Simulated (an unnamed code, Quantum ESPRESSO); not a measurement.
**TiCd in the Bh ordering: electron–phonon coupling with Quantum ESPRESSO**

Wanted: phonons, linewidths and couplings of TiCd in the Bh ordering from a second program. The first relaxation steps of the session are not shown, so no cell shown is the starting entry, unless a step says so.

Main program and level: the unnamed code and Quantum ESPRESSO 7.5; DFT PBE, scalar-relativistic, plane waves, PAW, in the first sound run; inputs show where later runs differ.

The structure was built from a prototype and need not be the compound's stable phase.

### Step 1. The cell after earlier relaxation steps

The structure is hexagonal, space group P-6m2 (No. 187). The conventional cell has a = 2.925 Å, b = 2.925 Å, c = 5.145 Å, α = 90.00°, β = 90.00°, γ = 120.00°. Cd has 6 Cd at 2.92 Å and 6 Ti at 3.08 Å nearest. Nearest to Ti lie 6 Ti at 2.92 Å and 6 Cd at 3.08 Å. Farther neighbours are not listed.

### Step 2. Tight relaxation

Phonons are second derivatives about the minimum, so the remaining forces must be small: the thresholds are tightened. Earlier relaxation steps are not shown.

File input.yaml:

```yaml
crystal:
  lattice:
    - [2.9247385903, 0.0, 0.0]
    - [-1.4623692952, 2.5328979186, 0.0]
    - [0.0, 0.0, 5.1452631711]
  atoms:
    - { symbol: Cd, position: [0.3333333333, 0.6666666667, 0.25] }
    - { symbol: Ti, position: [0.6666666667, 0.3333333333, 0.75] }
kpoints:
  mp_grid: { grid: [12, 12, 6] }
hamiltonian:
  xc: pbe
scf:
  occupations: { method: methfessel_paxton, width: 0.2 }
output:
  forces: true
  stress: true
  eigenvalues: true
relax:
  adjacent_minimum: "off"
  f_tol: 0.001
  max_steps: 60
  cell: { stress_tol: 0.01 }
```

The run is started by

```bash
$ dft run input.yaml --threads 4 --pin off --max-ram 8192MiB --backend cpu --events-out ev --progress --plain --runs-dir out
```

Numbers of over 12 decimals in the logs are rounded to 6 here.

What it wrote:

```text
[the first part of the log is left out]
  E_hartree    = 1797.719148
  E_xc         = -274.918905
  E_vxc        = -344.600056  (∫ρ·V_xc dr)
  E_paw        = -5128.639162  (= ΣΔE_a)
  E_vpaw       = -707.342191  (= ΣTr[D̂ρ^β])
  E_aug_tail   = 0.000129  (compensation charges beyond the density's cutoff)
  E_ewald      = -4063.123039
  E_smearing   = 0.003176  (= −TS)
  E_closure    = 0.000000  (closes the sum)
  Σ components = -10753.862287   (vs F -10753.862287, Δ=0.00e0)
--- Forces (eV/Å), atoms counted from 1 ---
  atom   1  Cd    -0.00000000     0.00000000     0.00000000
  atom   2  Ti     0.00000000    -0.00000000     0.00000000
  max |Σ_I F_I| component: 6.48e-17 eV/Å
--- Stress (GPa, compression-positive) ---
       -0.000157       0.000000       0.000000
       -0.000000      -0.000157      -0.000000
        0.000000      -0.000000      -0.003513
  P = ⅓ Tr σ = -0.0013 GPa (-0.013 kbar)
--- Band table (eV; the first three rows and the last of 76) ---
  k-point 0: bands = ["-88.4533", "-49.4892", "-49.4892", "-49.4405", "-42.4467", "-18.8125", "-18.3899", "-18.3899", "4.7857", "5.3593", "5.3593", "6.1149", "6.1149", "6.4029", "12.2376", "12.7162", "15.4101", "15.4101", "16.7970", "16.7970"]
  k-point 1: bands = ["-88.4533", "-49.4892", "-49.4892", "-49.4405", "-42.4467", "-18.8130", "-18.3899", "-18.3899", "4.7882", "5.3586", "5.3586", "6.1150", "6.1150", "6.5725", "11.2185", "13.2954", "15.4177", "15.4177", "16.7945", "16.7945"]
  k-point 2: bands = ["-88.4533", "-49.4892", "-49.4892", "-49.4405", "-42.4466", "-18.8142", "-18.3899", "-18.3899", "4.7932", "5.3571", "5.3571", "6.1150", "6.1150", "7.0198", "9.9886", "13.6028", "15.4332", "15.4332", "16.7891", "16.7891"]
  k-point 75: bands = ["-88.4471", "-49.5364", "-49.5362", "-49.4322", "-42.3617", "-18.7302", "-18.7240", "-18.7233", "5.4098", "5.4603", "5.5304", "5.5635", "5.9055", "13.6112", "13.7851", "13.9384", "14.4069", "15.9290", "16.2032", "18.3942"]
--- Relaxed structure (3 steps of the walk, 3 accepted, 1 SCFs on fresh bases) ---
  F+E_penalty+E_count = -10753.86228692 eV   max|allowed force component| = 6.014e-17 eV/Å   (the final SCF, on the basis selected at the relaxed cell)
  cell:  # Å, volume = 38.0853 Å³
    - [2.922896, 2.8849300492003722e-11, 0]
    - [-1.461448, 2.531302, 0]
    - [0, 0, 5.147546]
  atoms:
    - { symbol: Cd, position: [0.333333, 0.666667, 0.25] }
    - { symbol: Ti, position: [0.666667, 0.333333, 0.75] }
```

Elapsed: 6.7 s, on 4 threads of Arm Neoverse V1, shared host; peak memory 0.41 GiB; 23 s of CPU time.

Little changed from the start: no atom moved by 0.005 Å and no cell edge by 0.1 %.

Numbers from this step:

```yaml
pressure: -0.001275 GPa
volume_per_atom: 19.04 Å³
metallic_on_mesh: yes
gap_on_the_k_mesh: 0 eV
```

The largest force is now zero by symmetry and the largest stress component 0.0035 GPa.

### Step 3. Second program, ground state

ph.x needs a tightly converged ground state on the same k mesh; the cell is that of the step before.

This step: DFT PBE, scalar-relativistic, plane waves, GBRV ultrasoft pseudopotentials (Quantum ESPRESSO 7.5).

File pw.in:

```
&CONTROL
  calculation = 'scf'
  prefix      = 'x'
  outdir      = './tmp'
  pseudo_dir  = './pseudo'
  tprnfor     = .true.
  tstress     = .true.
/
&SYSTEM
  ibrav       = 4
  celldm(1)   = 5.52347273
  celldm(3)   = 1.76111167
  nat         = 2
  ntyp        = 2
  ecutwfc     = 45.0
  ecutrho     = 360.0
  occupations = 'smearing'
  smearing    = 'mp'
  degauss     = 0.01469973
  nbnd        = 22
/
&ELECTRONS
  conv_thr    = 1.0d-11
  mixing_beta = 0.5
/
ATOMIC_SPECIES
 Cd    112.4140  Cd.upf
 Ti     47.8670  Ti.upf
ATOMIC_POSITIONS crystal
 Cd     0.333333333   0.666666667   0.250000000
 Ti     0.666666667   0.333333333   0.750000000
K_POINTS automatic
 8 8 4 0 0 0
```

The run is started by

```bash
$ OMP_NUM_THREADS=1 mpirun -n 4 pw.x -nk 4 -in pw.in > pw.x.log
```

What it wrote:

```text
Program PWSCF v.7.5

     This program is part of the open-source Quantum ESPRESSO suite
     for quantum simulation of materials; please cite
         "P. Giannozzi et al., J. Phys.:Condens. Matter 21 395502 (2009);
         "P. Giannozzi et al., J. Phys.:Condens. Matter 29 465901 (2017);
         "P. Giannozzi et al., J. Chem. Phys. 152 154105 (2020);
     in publications or presentations arising from this work. More details at

     G-vector sticks info
     --------------------
     sticks:   dense  smooth     PW     G-vecs:    dense   smooth      PW
     Sum         757     379    121                29663    10499    1835

     Using Slab Decomposition

     bravais-lattice index     =            4
     lattice parameter (alat)  =       5.5235  a.u.
     unit-cell volume          =     257.0125 (a.u.)^3
     number of atoms/cell      =            2
     number of atomic types    =            2
     number of electrons       =        24.00
     number of Kohn-Sham states=           22
     kinetic-energy cutoff     =      45.0000  Ry
     charge density cutoff     =     360.0000  Ry
     scf convergence threshold =      1.0E-11
     mixing beta               =       0.5000
     number of iterations used =            8  plain     mixing
     Exchange-correlation=  SLA  PW   PBX  PBC
                           (   1   4   3   4   0   0   0)

     celldm(1)=   5.523473  celldm(2)=   0.000000  celldm(3)=   1.761112
     celldm(4)=   0.000000  celldm(5)=   0.000000  celldm(6)=   0.000000

     crystal axes: (cart. coord. in units of alat)
               a(1) = (   1.000000   0.000000   0.000000 )
               a(2) = (  -0.500000   0.866025   0.000000 )
               a(3) = (   0.000000   0.000000   1.761112 )

     reciprocal axes: (cart. coord. in units 2 pi/alat)
               b(1) = (  1.000000  0.577350 -0.000000 )
               b(2) = (  0.000000  1.154701  0.000000 )
               b(3) = (  0.000000 -0.000000  0.567823 )

     PseudoPot. # 1 for Cd read from file:
     ./pseudo/Cd.upf
     Pseudo is Ultrasoft + core correction, Zval = 12.0
     Using radial grid of  889 points,  6 beta functions with:
                l(1) =   0
                l(2) =   0
                l(3) =   1
                l(4) =   1
                l(5) =   2
                l(6) =   2
     Q(r) pseudized with  6 coefficients,  rinner =    1.000   1.000   1.000
                                                       1.000   1.000

     PseudoPot. # 2 for Ti read from file:
     ./pseudo/Ti.upf
     Pseudo is Ultrasoft + core correction, Zval = 12.0
     Using radial grid of  851 points,  6 beta functions with:
                l(1) =   0
                l(2) =   0
                l(3) =   1
                l(4) =   1
                l(5) =   2
                l(6) =   2
     Q(r) pseudized with  6 coefficients,  rinner =    1.000   1.000   1.000
                                                       1.000   1.000

     atomic species   valence    mass     pseudopotential
     Cd               12.00   112.41400     Cd( 1.00)
     Ti               12.00    47.86700     Ti( 1.00)

     12 Sym. Ops. (no inversion) found ( 6 have fractional translation)

   Cartesian axes

     site n.     atom                  positions (alat units)
         1        Cd     tau(   1) = (  -0.0000000   0.5773503   0.4402779  )
         2        Ti     tau(   2) = (   0.5000000   0.2886751   1.3208338  )

     number of k points=    30  Methfessel-Paxton smearing, width (Ry)=  0.0147
                       cart. coord. in units 2pi/alat
        k(    1) = (   0.0000000   0.0000000   0.0000000), wk =   0.0078125
        k(    2) = (   0.0000000   0.0000000   0.1419558), wk =   0.0156250
        k(    3) = (   0.0000000   0.0000000  -0.2839116), wk =   0.0078125
        k(    4) = (   0.0000000   0.1443376   0.0000000), wk =   0.0468750
        k(    5) = (   0.0000000   0.1443376   0.1419558), wk =   0.0937500
        k(    6) = (   0.0000000   0.1443376  -0.2839116), wk =   0.0468750
        k(    7) = (   0.0000000   0.2886751   0.0000000), wk =   0.0468750
        k(    8) = (   0.0000000   0.2886751   0.1419558), wk =   0.0937500
        k(    9) = (   0.0000000   0.2886751  -0.2839116), wk =   0.0468750
        k(   10) = (   0.0000000   0.4330127   0.0000000), wk =   0.0468750
        k(   11) = (   0.0000000   0.4330127   0.1419558), wk =   0.0937500
        k(   12) = (   0.0000000   0.4330127  -0.2839116), wk =   0.0468750
        k(   13) = (   0.0000000  -0.5773503   0.0000000), wk =   0.0234375
        k(   14) = (   0.0000000  -0.5773503   0.1419558), wk =   0.0468750
        k(   15) = (   0.0000000  -0.5773503  -0.2839116), wk =   0.0234375
        k(   16) = (   0.1250000   0.2165064   0.0000000), wk =   0.0468750
[...]
k(   23) = (   0.1250000   0.5051815   0.1419558), wk =   0.1875000
        k(   24) = (   0.1250000   0.5051815  -0.2839116), wk =   0.0937500
        k(   25) = (   0.2500000   0.4330127   0.0000000), wk =   0.0468750
        k(   26) = (   0.2500000   0.4330127   0.1419558), wk =   0.0937500
        k(   27) = (   0.2500000   0.4330127  -0.2839116), wk =   0.0468750
        k(   28) = (   0.2500000   0.5773503   0.0000000), wk =   0.0468750
        k(   29) = (   0.2500000   0.5773503   0.1419558), wk =   0.0937500
        k(   30) = (   0.2500000   0.5773503  -0.2839116), wk =   0.0468750

     Dense  grid:    29663 G-vectors     FFT dimensions: (  36,  36,  60)

     Smooth grid:    10499 G-vectors     FFT dimensions: (  24,  24,  48)

     Check: negative core charge=   -0.000007

     Initial potential from superposition of free atoms

     starting charge      22.4999, renormalised to      24.0000

     negative rho (up, down):  2.469E-02 0.000E+00
     Starting wfcs are   19 randomized atomic wfcs +    3 random wfcs

     Self-consistent Calculation

     iteration #  1     ecut=    45.00 Ry     beta= 0.50
     Davidson diagonalization with overlap
     ethr =  1.00E-02,  avg # of iterations =  5.7

     negative rho (up, down):  2.145E-02 0.000E+00

     total energy              =    -232.89541932 Ry
     estimated scf accuracy    <       2.26506127 Ry

     iteration #  2     ecut=    45.00 Ry     beta= 0.50
     Davidson diagonalization with overlap
     ethr =  9.44E-03,  avg # of iterations =  2.1

     negative rho (up, down):  2.306E-02 0.000E+00

     total energy              =    -233.24069873 Ry
     estimated scf accuracy    <       3.93755614 Ry

     iteration #  3     ecut=    45.00 Ry     beta= 0.50
[...]
iteration #  9     ecut=    45.00 Ry     beta= 0.50
     Davidson diagonalization with overlap
     ethr =  1.06E-09,  avg # of iterations =  3.6

     negative rho (up, down):  2.357E-02 0.000E+00

     total energy              =    -233.95596882 Ry
     estimated scf accuracy    <       0.00000007 Ry

     iteration # 10     ecut=    45.00 Ry     beta= 0.50
     Davidson diagonalization with overlap
     ethr =  2.84E-10,  avg # of iterations =  2.0

     negative rho (up, down):  2.357E-02 0.000E+00

     total energy              =    -233.95596883 Ry
     estimated scf accuracy    <          1.5E-09 Ry

     iteration # 11     ecut=    45.00 Ry     beta= 0.50
     Davidson diagonalization with overlap
     ethr =  6.39E-12,  avg # of iterations =  4.7

     negative rho (up, down):  2.357E-02 0.000E+00

     total energy              =    -233.95596883 Ry
     estimated scf accuracy    <          4.7E-11 Ry

     iteration # 12     ecut=    45.00 Ry     beta= 0.50
     Davidson diagonalization with overlap
     ethr =  1.96E-13,  avg # of iterations =  2.9

     negative rho (up, down):  2.357E-02 0.000E+00

     End of self-consistent calculation

          k = 0.0000 0.0000 0.0000 (  1299 PWs)   bands (ev):

   -44.1427 -20.4959 -20.0844 -20.0844   3.1137   3.6900   3.6900   4.4476
     4.4476   4.7044  10.5474  11.0131  13.7155  13.7155  15.1111  15.1111
    16.3033  27.0215  27.2305  29.0080  29.3304  29.3304

          k = 0.0000 0.0000 0.1420 (  1305 PWs)   bands (ev):

   -44.1426 -20.4969 -20.0844 -20.0844   3.1189   3.6886   3.6886   4.4476
     4.4476   5.0739   8.8744  11.7982  13.7310  13.7310  15.1059  15.1059
    17.7860  24.8778  27.4059  28.4088  29.3102  29.3102

          k = 0.0000 0.0000-0.2839 (  1292 PWs)   bands (ev):

   -44.1426 -20.4979 -20.0844 -20.0844   3.1240   3.6871   3.6871   4.4476
     4.4476   5.6705   7.6505  11.9859  13.7471  13.7471  15.1001  15.1001
    20.3613  22.0105  27.5295  27.6862  29.2990  29.2990

          k = 0.0000 0.1443 0.0000 (  1302 PWs)   bands (ev):

   -44.1317 -20.4852 -20.1563 -20.1008   3.2817   3.6384   3.8442   4.2766
     4.4177   5.0451  10.9172  11.2142  13.4358  14.0054  15.0432  15.2489
    16.3405  25.1299  27.2618  27.5784  27.5926  29.5387

          k = 0.0000 0.1443 0.1420 (  1298 PWs)   bands (ev):

   -44.1317 -20.4861 -20.1563 -20.1008   3.2862   3.6394   3.8428   4.2562
     4.4189   5.4019   9.2938  12.0622  13.4518  14.0206  14.8845  15.0255
    18.1007  25.1057  25.5320  27.5505  27.5772  28.2667

          k = 0.0000 0.1443-0.2839 (  1296 PWs)   bands (ev):

   -44.1316 -20.4869 -20.1563 -20.1008   3.2908   3.6401   3.8415   4.2433
     4.4202   5.9254   8.1868  12.2762  13.4693  14.0368  14.7476  15.0065
    20.9175  22.1655  25.5658  27.1376  27.8869  27.9642

          k = 0.0000 0.2887 0.0000 (  1312 PWs)   bands (ev):

   -44.1050 -20.4593 -20.3275 -20.1403   3.2315   3.8655   3.9129   4.2365
     4.3463   6.2116  11.5131  11.6876  13.0688  14.7788  14.8842  15.9126
    16.4879  20.8075  24.8107  26.0444  27.1253  28.3948

          k = 0.0000 0.2887 0.1420 (  1305 PWs)   bands (ev):

   -44.1050 -20.4598 -20.3274 -20.1403   3.2347   3.8615   3.8986   4.2354
     4.3504   6.4982  10.3175  12.3888  13.1427  14.6202  14.7773  14.8487
    18.8142  21.0977  24.9411  25.2672  26.0810  27.7474

          k = 0.0000 0.2887-0.2839 (  1302 PWs)   bands (ev):

[...]
21.0887  22.4286  22.5418  24.2721  25.9484  27.3829

          k = 0.0000 0.4330 0.0000 (  1316 PWs)   bands (ev):

[...]
17.2649  17.6319  23.0174  23.1316  24.1828  27.9427

          k = 0.0000 0.4330 0.1420 (  1315 PWs)   bands (ev):

[...]
17.4727  19.8808  22.1898  23.5762  25.2040  27.3589

          k = 0.0000 0.4330-0.2839 (  1308 PWs)   bands (ev):

[...]
17.5384  20.8843  23.5133  23.7724  24.4164  27.0102

          k = 0.0000-0.5774 0.0000 (  1312 PWs)   bands (ev):

[...]
18.1048  18.3658  21.5575  22.1272  22.3254  27.0412

          k = 0.0000-0.5774 0.1420 (  1306 PWs)   bands (ev):

[...]
16.9096  19.1613  22.6396  22.9299  23.2212  26.9824

          k = 0.0000-0.5774-0.2839 (  1324 PWs)   bands (ev):

[...]
16.1641  19.3888  23.8436  23.9280  24.4884  26.3368

          k = 0.1250 0.2165 0.0000 (  1304 PWs)   bands (ev):

[...]
16.4501  22.9960  23.2366  27.4058  28.2016  29.0039

          k = 0.1250 0.2165 0.1420 (  1303 PWs)   bands (ev):

[...]
k = 0.1250 0.2165-0.2839 (  1306 PWs)   bands (ev):

[...]
k = 0.1250 0.3608 0.0000 (  1311 PWs)   bands (ev):

[...]
k = 0.1250 0.3608 0.1420 (  1308 PWs)   bands (ev):

[...]
k = 0.1250 0.3608-0.2839 (  1316 PWs)   bands (ev):

[...]
k = 0.1250 0.5052 0.0000 (  1315 PWs)   bands (ev):

[...]
k = 0.1250 0.5052 0.1420 (  1315 PWs)   bands (ev):

[...]
k = 0.1250 0.5052-0.2839 (  1308 PWs)   bands (ev):

[...]
k = 0.2500 0.4330 0.0000 (  1316 PWs)   bands (ev):

[...]
k = 0.2500 0.4330 0.1420 (  1317 PWs)   bands (ev):

[...]
18.0789  18.4553  21.0278  22.2481  22.9384  26.3683

          k = 0.2500 0.4330-0.2839 (  1312 PWs)   bands (ev):

   -44.0671 -20.4731 -20.4227 -20.2896   3.4932   3.6121   3.9557   4.0510
     4.4376   9.8857  11.8271  12.4174  13.3539  13.8381  13.9573  16.7183
    18.4085  18.6366  21.3290  21.5618  24.5181  25.0181

          k = 0.2500 0.5774 0.0000 (  1320 PWs)   bands (ev):

   -44.0593 -20.4768 -20.4149 -20.3472   3.5393   3.6594   3.9289   4.1615
     4.2579  11.5551  11.9911  12.2378  12.7070  13.4632  15.3120  16.1391
    17.4187  20.1745  20.5549  21.8408  22.3779  23.7749

          k = 0.2500 0.5774 0.1420 (  1317 PWs)   bands (ev):

   -44.0593 -20.4767 -20.4149 -20.3472   3.5444   3.6475   3.9256   4.1686
     4.2569  11.6319  11.7558  12.4690  12.8454  13.3635  15.5244  15.9055
    17.5552  18.9320  19.8432  21.7909  23.8427  24.2899

          k = 0.2500 0.5774-0.2839 (  1310 PWs)   bands (ev):

   -44.0593 -20.4766 -20.4149 -20.3472   3.5524   3.6303   3.9266   4.1742
     4.2559  11.4436  12.0117  12.3798  12.8411  14.2161  14.2787  16.5086
    17.6954  18.2116  19.4738  21.0100  25.6244  26.3794

     the Fermi energy is    12.7137 ev

!    total energy              =    -233.95596883 Ry
     estimated scf accuracy    <          2.0E-12 Ry
     smearing contrib. (-TS)   =       0.00070841 Ry
     internal energy E=F+TS    =    -233.95667724 Ry

     The total energy is F=E-TS. E is the sum of the following terms:
     one-electron contribution =     -56.69751755 Ry
     hartree contribution      =      44.85965610 Ry
     xc contribution           =     -57.42565087 Ry
     ewald contribution        =    -164.69316491 Ry

     convergence has been achieved in  12 iterations

     negative rho (up, down):  2.357E-02 0.000E+00

     Forces acting on atoms (cartesian axes, Ry/au):

     atom    1 type  1   force =    -0.00000000   -0.00000000    0.00000000
     atom    2 type  2   force =     0.00000000    0.00000000    0.00000000

     Total force =     0.000000     Total SCF correction =     0.000000

     Computing stress (Cartesian axis) and pressure

     negative rho (up, down):  2.357E-02 0.000E+00
          total   stress  (Ry/bohr**3)                   (kbar)     P=       -0.84
  -0.00000832   0.00000000   0.00000000           -1.22        0.00        0.00
   0.00000000  -0.00000832   0.00000000            0.00       -1.22        0.00
   0.00000000   0.00000000  -0.00000043            0.00        0.00       -0.06

     Writing all to output data dir ./tmp/x.save/ :
     XML data file, charge density, pseudopotentials, collected wavefunctions

   JOB DONE.
```

Hardware: 4 MPI ranks.

This step gave:

```
pressure : -0.08333 GPa
```

With these potentials, mesh and smearing the cell is at -0.083 GPa.

(Continued in part 2 of 4.)

[Logs are printed without paths, hosts, clocks, repeated set-up lines and the standing remarks that a program may print on its own settings, such as how far it seeks lower states.]

[Hosts, paths, dates, database ids (printed as entryN), source tags and the programs' standing remarks are cut or masked in the printed files.]
